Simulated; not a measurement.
## Equation of state of lead, bcc

Method: DFT, RPBE, plane waves (420 eV) with PAW, scalar-relativistic. (PAW data from PBE, frozen cores regenerated.)

The cell is scaled uniformly from the relaxed one, with fractional coordinates and shape fixed. Energies are extrapolated to zero smearing, pressures are those at the given smearing. Magnetic state: spin not included.

```tsv
V (Å³/atom)	E − E₀ (meV/atom)	P (GPa)
29.220	68.9	6.03
30.548	29.6	3.62
31.877	7.8	1.71
33.205	0.2	0.18
34.533	3.7	-1.05
35.861	16.5	-2.04
37.189	36.7	-2.84
```

Task: Fit a third-order Birch-Murnaghan equation.

Result: V₀ = 33.40 Å³/atom, B₀ = 33 GPa, B₀′ = 4.4.

Timing: 7 timed runs behind this (RPBE equation of state) needed 0.78 to 1.2 s of wall time each (median 0.85 s), on 2 threads (processor not recorded). The program was a development build.
